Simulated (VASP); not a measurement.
# PtSe2 in VASP: further runs

Runs on PtSe2. Level: LDA. Tasks: relaxation of cell and atoms.

Everything below comes from runs of VASP 6.6.1. Logs are shortened: lines on timing, memory, paths and dates and some standing lists are left out, and cuts for length are marked.

### Step 1. Starting point

The cell holds a slab with vacuum, 3 atoms: a = 3.318 Å, b = 3.318 Å, c = 21.115 Å, α = 90.00°, β = 90.00°, γ = 120.00°.

The cell was built by a generator and needn't be a form met in nature.

### Step 2. Relaxation of cell and atoms, LDA

INCAR

```
SYSTEM = PtSe2
ALGO     = Normal         ! electronic algorithm
EDIFF    = 1E-6           ! SCF threshold, eV
EDIFFG   = -0.01          ! ionic threshold
ENCUT    = 600            ! plane-wave cutoff, eV
GGA      = CA             ! functional
IBRION   = 2              ! ionic algorithm
ISIF     = 3              ! what is computed and relaxed
ISMEAR   = 0              ! smearing method
LASPH    = .True.         ! aspherical terms in the spheres
LATTICE_CONSTRAINTS= .TRUE. .TRUE. .FALSE.
LCHARG   = .False.        ! write CHGCAR
LREAL    = .False.        ! projectors in reciprocal space
LWAVE    = .False.        ! write WAVECAR
NELM     = 80             ! most SCF steps
NSW      = 90             ! ionic steps
PREC     = Accurate       ! precision mode
SIGMA    = 0.03           ! smearing width, eV
```

KPOINTS

```
k-points
0
Gamma
  12 12 1
  0 0 0
```

POSCAR

```
PtSe2
1.0
    3.3175241600      0.0000000000      0.0000000000
   -1.6587620800      2.8730602000      0.0000000000
    0.0000000000      0.0000000000     21.1145639800
Pt Se
1 2
Direct
    0.0000000000      0.0000000000      0.5000000000
    0.3333333300      0.6666666700      0.5737539300
    0.3333333300      0.6666666700      0.4262460700
```

Potentials or basis: VASP PAW LDA potentials, release 64 (Pt, Se).

On the command line:

```
$ cat potpaw_LDA.64/Pt/POTCAR potpaw_LDA.64/Se/POTCAR > POTCAR
$ mpirun -np 1 vasp_std > vasp.out
```

OUTCAR:

```text
SYSTEM = PtSe2
   EDIFF = 1E-6
   EDIFFG = -0.01
   ENCUT = 600
   GGA = CA
   IBRION = 2
   ISIF = 3
   ISMEAR = 0
   LASPH = .True.
   LREAL = .False.
   NELM = 80
   NSW = 90
   PREC = Accurate

 ion  position               nearest neighbor table
   1  0.000  0.000  0.500-   2 2.47   3 2.47   2 2.47   3 2.47   2 2.47   3 2.47
   2  0.333  0.667  0.574-   1 2.47   1 2.47   1 2.47
   3  0.333  0.667  0.426-   1 2.47   1 2.47   1 2.47

  LATTYP: Found a hexagonal cell.
 ALAT       =     3.3175241600
 C/A-ratio  =     6.3645546985

  Lattice vectors:

 A1 = (   3.3175241600,   0.0000000000,   0.0000000000)
 A2 = (  -1.6587620800,   2.8730602000,   0.0000000000)
 A3 = (   0.0000000000,   0.0000000000,  21.1145639800)

Analysis of symmetry for initial positions (statically):
=====================================================================
 Subroutine PRICEL returns:
 Original cell was already a primitive cell.

 Routine SETGRP: Setting up the symmetry group for a
 hexagonal supercell.

 Subroutine GETGRP returns: Found 12 space group operations
 (whereof 12 operations were pure point group operations)
 out of a pool of 24 trial point group operations.

The static configuration has the point symmetry D_3h.

Analysis of symmetry for dynamics (positions and initial velocities):
=====================================================================
 Subroutine PRICEL returns:
 Original cell was already a primitive cell.

 Routine SETGRP: Setting up the symmetry group for a
 hexagonal supercell.

 Subroutine GETGRP returns: Found 12 space group operations
 (whereof 12 operations were pure point group operations)
 out of a pool of 24 trial point group operations.

The dynamic configuration has the point symmetry D_3h.

 Subroutine INISYM returns: Found 12 space group operations
 (whereof 12 operations are pure point group operations),
 and found     1 'primitive' translations

----------------------------------------------------------------------------------------

                                     Primitive cell

  volume of cell :     201.2523

  direct lattice vectors                    reciprocal lattice vectors
     3.317524160  0.000000000  0.000000000     0.301429606  0.174030464  0.000000000
    -1.658762080  2.873060200  0.000000000     0.000000000  0.348060928  0.000000000
     0.000000000  0.000000000 21.114563980     0.000000000  0.000000000  0.047360675

  length of vectors
     3.317524160  3.317524160 21.114563980     0.348060928  0.348060928  0.047360675

  position of ions in fractional coordinates (direct lattice)
     0.000000000  0.000000000  0.500000000
     0.333333330  0.666666670  0.573753930
     0.333333330  0.666666670  0.426246070

  ion indices of the primitive-cell ions
   primitive index   ion index
                 1           1
                 2           2
                 3           3

----------------------------------------------------------------------------------------

 KPOINTS: k-points

Automatic generation of k-mesh.
 Grid dimensions read from file:
 generate k-points for:   12   12    1

 Generating k-lattice:

  Cartesian coordinates                     Fractional coordinates (reciprocal lattice)
     0.025119134  0.014502539  0.000000000     0.083333333  0.000000000  0.000000000
     0.000000000  0.029005077  0.000000000     0.000000000  0.083333333  0.000000000
     0.000000000  0.000000000  0.047360675     0.000000000  0.000000000  1.000000000

  Length of vectors
     0.029005077  0.029005077  0.047360675

  Shift w.r.t. Gamma in fractional coordinates (k-lattice)
     0.000000000  0.000000000  0.000000000

 Subroutine IBZKPT returns following result:
 ===========================================

 Found     19 irreducible k-points:

 Following reciprocal coordinates:
            Coordinates               Weight
  0.000000  0.000000  0.000000      1.000000
  0.083333  0.000000  0.000000      6.000000
  0.166667 -0.000000  0.000000      6.000000
  0.250000  0.000000  0.000000      6.000000
  0.333333  0.000000  0.000000      6.000000
  0.416667  0.000000  0.000000      6.000000
[... 11 lines left out ...]
  0.333333  0.250000  0.000000     12.000000
  0.333333  0.333333  0.000000      2.000000
   k-points           NKPTS =     19   k-points in BZ     NKDIM =     19   number of bands    NBANDS=     15
   number of dos      NEDOS =    301   number of ions     NIONS =      3
   total plane-waves  NPLWV = 141120
   dimension x,y,z NGX =    28 NGY =   28 NGZ =  180
   dimension x,y,z NGXF=    56 NGYF=   56 NGZF=  360
   ions per type =               1   2
   NGX,Y,Z   is equivalent  to a cutoff of  14.03, 14.03, 14.17 a.u.
   NGXF,Y,Z  is equivalent  to a cutoff of  28.06, 28.06, 28.34 a.u.
 SYSTEM =  PtSe2
   PREC   = accura    normal or accurate (medium, high low for compatibility)
   ISTART =      0    job   : 0-new  1-cont  2-samecut
   ICHARG =      2    charge: 1-file 2-atom 10-const
   ISPIN  =      1    spin polarized calculation?
   LNONCOLLINEAR =      F non collinear calculations
   LSORBIT =      F    spin-orbit coupling
   LASPH  =      T    aspherical Exc in radial PAW
   ENCUT  =  600.0 eV  44.10 Ry    6.64 a.u.   6.63  6.63 42.17*2*pi/ulx,y,z
   NELM   =     80;   NELMIN=  2; NELMDL= -5     # of ELM steps
   EDIFF  = 0.1E-05   stopping-criterion for ELM
   LREAL  =      F    real-space projection
   EDIFFG = -.1E-01   stopping-criterion for IOM
   NSW    =     90    number of steps for IOM
   IBRION =      2    ionic relax: 0-MD 1-quasi-New 2-CG
   NFREE  =      1    steps in history (QN), initial steepest desc. (CG)
   ISIF   =      3    stress and relaxation
   ISYM   =      2    0-nonsym 1-usesym 2-fastsym
   POTIM  = 0.5000    time-step for ionic-motion
   TEBEG  =    0.0;   TEEND  =   0.0 temperature during run
   PSTRESS=    0.0 pullay stress
   NELECT =      22.0000    total number of electrons
   NUPDOWN=      -1.0000    fix difference up-down
   EMIN   =  10.00;   EMAX   =-10.00  energy-range for DOS
   EFERMI =   0.00;   METHOD = LEGACY
   ISMEAR =     0;   SIGMA  =   0.03  broadening in eV -4-tet -1-fermi 0-gaus
   EFERMI_NEDOS =   21; number of points for ismear=-14 and -15
   IALGO  =     38    algorithm
   IMIX   =      4    mixing-type and parameters
     AMIX     =   0.40;   BMIX     =  1.00
     AMIX_MAG =   1.60;   BMIX_MAG =  1.00
  volume/ion in A,a.u.               =      67.08       452.71
  Fermi-wavevector in a.u.,A,eV,Ry     =   0.782772  1.479225  8.336730  0.612732
  Thomas-Fermi vector in A             =   1.886564
   LORBIT       =      0    0 simple, 1 ext, 2 COOP (PROOUT), +10 PAW based schemes
   GGA     = CA    functional components
   LHFCALC =     F    Hartree Fock is set to
   AEXX    =    0.0000 exact exchange contribution
   IVDW    =     0    specifies the selected vdW correction
   LEPSILON=     F    determine dielectric tensor
   LRPA    =     F    only Hartree local field effects (RPA)
 conjugate gradient relaxation of ions
 non-spin polarized calculation
 Gauss-broadening in eV      SIGMA  =   0.03
  energy-cutoff  :      600.00
  volume of cell :      201.25
 maximum number of plane-waves:      6793
 NGX is ok and might be reduce to    28
   NGX = 13   NGY = 13   NGZ = 85

--------------------------------------- Ionic step        1  -------------------------------------------

 number of electron      22.0000000 magnetization

 Free energy of the ion-electron system (eV)
  ---------------------------------------------------
  ext. energy  EPLUGINS =         0.00000000
  ---------------------------------------------------
  free energy    TOTEN  =       -15.21171560 eV

  energy without entropy =      -15.20874255  energy(sigma->0) =      -15.21022907

------------------------ aborting loop because EDIFF is reached ----------------------------------------

  FORCE on cell =-STRESS in cart. coord.  units (eV):
  Direction    XX          YY          ZZ          XY          YZ          ZX
  --------------------------------------------------------------------------------------
  -------------------------------------------------------------------------------------
  Total        4.4330611      4.4330611      2.9572331      0.0000000      0.0000000     -0.0000000
  in kB       35.2917640     35.2917640     23.5426420      0.0000000      0.0000000     -0.0000000
  external PRESSURE =      31.3753900 kB  Pullay stress =       0.0000000 kB
[... 92 lines left out ...]
  FREE ENERGIE OF THE ION-ELECTRON SYSTEM (eV)
  ---------------------------------------------------
  free  energy   TOTEN  =       -15.3780859252 eV

  energy  without entropy=      -15.3748348104  energy(sigma->0) =      -15.37646037

[... ionic steps 4 to 9 ...]

--------------------------------------- Ionic step       10  -------------------------------------------

 number of electron      21.9999999 magnetization

------------------------ aborting loop because EDIFF is reached ----------------------------------------

  FORCE on cell =-STRESS in cart. coord.  units (eV):
  Direction    XX          YY          ZZ          XY          YZ          ZX
  --------------------------------------------------------------------------------------
  -------------------------------------------------------------------------------------
  Total        0.0240889      0.0240889     -0.0350459      0.0000000      0.0000000      0.0000000
  in kB        0.1674952      0.1674952     -0.2436817      0.0000000      0.0000000      0.0000000
  external PRESSURE =       0.0304363 kB  Pullay stress =       0.0000000 kB
[... 59 lines left out ...]
  energy  without entropy=      -15.4500314322  energy(sigma->0) =      -15.45041547

--------------------------------------- Ionic step       12  -------------------------------------------

 number of electron      21.9999999 magnetization

 Free energy of the ion-electron system (eV)
  ---------------------------------------------------
  ext. energy  EPLUGINS =         0.00000000
  ---------------------------------------------------
  free energy    TOTEN  =       -15.45083591 eV

  energy without entropy =      -15.45009167  energy(sigma->0) =      -15.45046379

 E-fermi :  -1.9548     XC(G=0):  -3.5196

 val. band max:       -1.9982526749   @ k =   0.0833   0.0833   0.0000
 cond. band min:      -1.9468805836   @ k =   0.2500   0.0000   0.0000
 fundamental gap:      0.0513720914
 Fermi energy:        -1.9548428053

 k-point     1 :       0.0000    0.0000    0.0000
  band No.  band energies     occupation
      1     -17.3536      2.00000
      2     -15.6037      2.00000
      3      -8.6047      2.00000
      4      -7.0864      2.00000
      5      -7.0864      2.00000
      6      -6.4663      2.00000
      7      -6.4663      2.00000
      8      -4.5628      2.00000
      9      -3.6252      2.00000
     10      -1.2312      0.00000
     11      -1.2312      0.00000
     12      -0.9544      0.00000
     13      -0.9544      0.00000
     14       0.8059      0.00000
     15       2.5772      0.00000
[... 352 lines left out ...]
  FREE ENERGIE OF THE ION-ELECTRON SYSTEM (eV)
  ---------------------------------------------------
  free  energy   TOTEN  =       -15.4508359093 eV

  energy  without entropy=      -15.4500916702  energy(sigma->0) =      -15.45046379

 reached required accuracy - stopping structural energy minimisation
```

Wall time 6.5 min (1 thread of AMD EPYC 9R14 (Zen 4), shared host); peak memory 0.32 GiB.

What came out:

- Free energy: -15.4508 eV
- Relaxed volume: 76.87 Å³/atom
- Relaxed cell: a = 3.551 Å, b = 3.551 Å, c = 21.115 Å, α = 90.00°, β = 90.00°, γ = 120.00°
- Space group after relaxing (to 0.05 Å): P-6m2 (No. 187)
- Energy gained by relaxing: 79.7 meV/atom
- Ionic steps: 12
- Band gap on the k mesh: none (metal or under the smearing width)

Step by step:
| step | energy change (eV) | largest force (eV/Å) | pressure (GPa) | volume (Å³) |
| --- | --- | --- | --- | --- |
| 1 | 0.0000 | 0.9482 | 3.14 | 201.25 |
| 2 | -0.0141 | 1.4426 | -2.56 | 230.97 |
| 3 | -0.1664 | 0.4437 | -0.23 | 215.61 |
| 4 | -0.1664 | 0.4209 | -0.16 | 215.32 |
| 5 | -0.1842 | 0.4083 | -0.19 | 217.83 |
| 6 | -0.2254 | 0.2874 | -0.25 | 225.46 |
| 7 | -0.2134 | 0.1428 | -0.26 | 241.11 |
| 8 | -0.2374 | 0.1431 | -0.27 | 231.51 |
| 9 | -0.2274 | 0.3526 | 0.75 | 227.64 |
| 10 | -0.2391 | 0.0105 | 0.00 | 230.42 |
| 11 | -0.2391 | 0.0078 | 0.01 | 230.40 |
| 12 | -0.2391 | 0.0017 | 0.01 | 230.61 |

Final structure:
```yaml
crystal:
  lattice:
    - [3.55124, 0.00000, 0.00000]
    - [-1.77562, 3.07547, 0.00000]
    - [0.00000, 0.00000, 21.11456]
  atoms:
    - { symbol: Pt, position: [0.00000, 0.00000, 0.50000] }
    - { symbol: Se, position: [0.33333, 0.66667, 0.56920] }
    - { symbol: Se, position: [0.33333, 0.66667, 0.43080] }
```

Levels at points of the mesh, in eV from the Fermi level:
```
           k point  band 8  band 9  band 10  band 11  band 12  band 13  band 14  band 15
(0.00, 0.00, 0.00)   -2.61   -1.67     0.72     0.72     1.00     1.00     2.76     4.53
(0.50, 0.00, 0.00)   -3.00   -2.79    -2.08    -1.55     1.16     1.54     3.06     5.86
```

Spin-orbit coupling is left out, which matters for the levels of Pt.

### Step 3. Relaxation of cell and atoms, LDA

This run uses another cell than the first one, of 76.87 Å³/atom, 1.146 times its volume.

INCAR, as its differences from that of step 2:

```diff
@@ -2,4 +2,4 @@
 ALGO     = Normal         ! electronic algorithm
-EDIFF    = 1E-6           ! SCF threshold, eV
-EDIFFG   = -0.01          ! ionic threshold
+EDIFF    = 1E-7           ! SCF threshold, eV
+EDIFFG   = -0.005         ! ionic threshold
 ENCUT    = 600            ! plane-wave cutoff, eV
```

KPOINTS is that of step 2.

POSCAR

```
PtSe2                                   
1.0
    3.5512446633      0.0000000000      0.0000000000
   -1.7756223317      3.0754680932      0.0000000000
    0.0000000000      0.0000000000     21.1145639800
  Pt              Se            
     1     2
Direct
     0.0000000000000000    0.0000000000000000    0.5000000000000000
     0.3333333300000021    0.6666666699999979    0.5691988607859538
     0.3333333300000021    0.6666666699999979    0.4308011392140464
```

Potentials or basis: VASP PAW LDA potentials, release 64 (Pt, Se).

On the command line:

```
$ cat potpaw_LDA.64/Pt/POTCAR potpaw_LDA.64/Se/POTCAR > POTCAR
$ mpirun -np 1 vasp_std > vasp.out
```

Run time: 2.8 min. Hardware: 1 thread of AMD EPYC 9R14 (Zen 4), shared host; peak memory 0.32 GiB.

Results (log left out):

```yaml
Free_energy: -15.4523 eV
Relaxed_volume: 76.96 Å³/atom
Relaxed_cell: a = 3.553 Å, b = 3.553 Å, c = 21.115 Å, α = 90.00°, β = 90.00°, γ = 120.00°
Space_group_after_relaxing_to_0.05_Å: P-6m2 (No. 187)
Energy_gained_by_relaxing: 0.0 meV/atom
Ionic_steps: 5
Band_gap_on_the_k_mesh: none (metal or under the smearing width)
```

Final structure:
```yaml
crystal:
  lattice:
    - [3.55342, 0.00000, 0.00000]
    - [-1.77671, 3.07735, 0.00000]
    - [0.00000, 0.00000, 21.11456]
  atoms:
    - { symbol: Pt, position: [0.00000, 0.00000, 0.50000] }
    - { symbol: Se, position: [0.33333, 0.66667, 0.56914] }
    - { symbol: Se, position: [0.33333, 0.66667, 0.43086] }
```

Levels at points of the mesh, in eV from the Fermi level:
| k point | band 7 | band 8 | band 9 | band 10 | band 11 | band 12 | band 13 | band 14 | band 15 |
| --- | --- | --- | --- | --- | --- | --- | --- | --- | --- |
| (0.00, 0.00, 0.00) | -4.51 | -2.60 | -1.66 | 0.72 | 0.72 | 1.00 | 1.00 | 2.75 | 4.48 |
| (0.50, 0.00, 0.00) | -3.53 | -3.00 | -2.78 | -2.09 | -1.55 | 1.15 | 1.54 | 3.06 | 5.85 |

Spin-orbit coupling is left out, which matters for the levels of Pt.
